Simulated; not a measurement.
Computed with an electronic-structure code, DFT PBE, scalar-relativistic, plane waves, PAW. Settings: cutoff 420 eV, Γ-centred meshes spaced at most about 0.3 Å⁻¹, and about 0.25 Å⁻¹ or finer for metals (2π included), Gaussian smearing. Collinear spin in cells that started with moments and kept them past the coarse steps, no spin elsewhere.

These are static total energies at zero pressure. All come from trial cells, and lower structures may exist.

Question: Order these relaxed structures of Al3CoNi2 by energy, lowest first, with the energy over the lowest of them.
A.

```cif
data_structure
_symmetry_space_group_name_H-M 'P-3m1'
_symmetry_Int_Tables_number 164
_cell_length_a 4.0770
_cell_length_b 4.0770
_cell_length_c 4.9918
_cell_angle_alpha 90.000
_cell_angle_beta 90.000
_cell_angle_gamma 120.000
_cell_volume 71.86
loop_
_atom_site_label
_atom_site_type_symbol
_atom_site_symmetry_multiplicity
_atom_site_Wyckoff_symbol
_atom_site_fract_x
_atom_site_fract_y
_atom_site_fract_z
_atom_site_occupancy
Al1 Al 1 a 0.00000 0.00000 0.00000 1
Al2 Al 2 d 0.33333 0.66667 0.66530 1
Co1 Co 1 b 0.00000 0.00000 0.50000 1
Ni1 Ni 2 d 0.33333 0.66667 0.17091 1
```

B.

```cif
data_structure
_symmetry_space_group_name_H-M 'P4/mmm'
_symmetry_Int_Tables_number 123
_cell_length_a 2.8524
_cell_length_b 2.8524
_cell_length_c 8.8099
_cell_angle_alpha 90.000
_cell_angle_beta 90.000
_cell_angle_gamma 90.000
_cell_volume 71.68
loop_
_atom_site_label
_atom_site_type_symbol
_atom_site_symmetry_multiplicity
_atom_site_Wyckoff_symbol
_atom_site_fract_x
_atom_site_fract_y
_atom_site_fract_z
_atom_site_occupancy
Al1 Al 2 g 0.00000 0.00000 0.66375 1
Al2 Al 1 a 0.00000 0.00000 0.00000 1
Co1 Co 1 d 0.50000 0.50000 0.50000 1
Ni1 Ni 2 h 0.50000 0.50000 0.83120 1
```

Answer: B (0 meV/atom), A (17 meV/atom). Forms: B P4/mmm, moments up to 0.0 μB; A P-3m1, moments up to 0.4 μB. Counting all near atoms (those within 1.25 times the shortest distance at each site; a plus sign parts nearer from farther groups): B has Al 8+6, Co 8+6, Ni 8+6; A has Al 8+6, Co 8+6, Ni 8+6.

The magnetic state reached may not be the lowest. Cells relaxed within their symmetry can be saddle points. Some types were kept out of the candidates beforehand, so the set may lack a known form.

Run times: of two of the runs behind this (PBE cell relaxation; inputs of 6 atoms), the shorter took 2.4 min of wall time and the longer 2.6 min, on one thread of Intel Xeon 6975P-C (Granite Rapids). Launch command: `dft run input.yaml --threads 1 --pin off --max-ram 2560MiB --backend cpu --events-out ev --progress --plain --runs-dir out`. The hosts were shared with other jobs. The program was a development build.
